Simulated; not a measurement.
What a trial cell of ReSe2 relaxes into

Level of theory: DFT PBE, scalar-relativistic, plane waves, PAW. Cutoff 420 eV, Gaussian smearing, Γ-centred meshes. Cell and atoms relax first on a coarse mesh, the cell is then made exact in the group found at 0.06 to 0.08 Å, and last on a converged mesh; the steps can't lower the symmetry of their start. Collinear spin, starting moments Re 1.0 μB; the moments died out early, so the last step has no spin.

The guess for ReSe2 was made by a generator: species swapped into a database cell of TaSe2 (R-3m, No. 166), with Re on the Ta sites. The dimensions are guesses.

```
CELL_PARAMETERS angstrom
1.75546 1.01351 6.64965
-1.75546 1.01351 6.64965
0.00000 -2.02703 6.64965
ATOMIC_POSITIONS crystal
Re 0.00000 0.00000 0.00000
Se 0.25163 0.25163 0.25163
Se 0.74837 0.74837 0.74837
```

Formation energies are uncorrected and refer to the elements' standard structures at the same level.

Q: Which structure results?

A: The symmetry stays R-3m (No. 166). The volume per atom shrinks by 10.2 %, from 23.7 to 21.3 Å³. The shortest distance goes from 2.60 Å (Re–Se) to 2.55 Å (Re–Se). The ratio c/a of the conventional cell changes by a factor of 1.20. Conventional cell: a = 3.187 Å, c = 21.746 Å. Around Re lie 6 Se at 2.55 Å and 6 Re at 3.19 Å; Se is surrounded by 3 Re at 2.55 Å and 6 Se at 3.19 Å.

```cif
data_structure
_symmetry_space_group_name_H-M 'R-3m:H'
_symmetry_Int_Tables_number 166
_cell_length_a 3.1869
_cell_length_b 3.1869
_cell_length_c 21.7458
_cell_angle_alpha 90.000
_cell_angle_beta 90.000
_cell_angle_gamma 120.000
_cell_volume 191.27
loop_
_atom_site_label
_atom_site_type_symbol
_atom_site_symmetry_multiplicity
_atom_site_Wyckoff_symbol
_atom_site_fract_x
_atom_site_fract_y
_atom_site_fract_z
_atom_site_occupancy
Re1 Re 3 a 0.00000 0.00000 0.00000 1
Se1 Se 6 c 0.33333 0.66667 0.91850 1
```

Q: How does it come out in energy, and is it a metal?

A:

| Item | Value |
| --- | --- |
| Formation energy | −0.03 eV/atom |
| Gap on the 12×12×12 mesh of the 3-atom cell | 0 eV (a metal) |

The formation energy is too near zero to say whether this cell lies below the elements.

The last run used Gaussian smearing of 0.10 eV. The k mesh leaves some 4 meV/atom of noise in the energy of each metallic cell. Weakly bound directions are ill-defined at this level, which has no dispersion term. These runs have no spin–orbit coupling, which can matter for Re. An odd number of electrons in the primitive cell allows no gap without spin; a larger cell or a magnetic state could open one. The reference form of Se is held partly by dispersion forces, which this level lacks. A structure relaxed within its symmetry needn't be a true minimum. Another cell of the same search, in P6_3/mmc, lies 67 meV/atom lower, so this cell isn't the stable form at this level.

Cost: 3 of the runs behind this (PBE cell relaxation; inputs of 3 to 6 atoms) took 35 s to 2.7 min of wall time each, on one thread of Intel Xeon at 2.7 GHz. Launch command: `dft run input.yaml --threads 1 --pin off --max-ram 2560MiB --backend cpu --events-out ev --progress --plain --runs-dir out`. The hosts were shared with other jobs. The program was a development build.
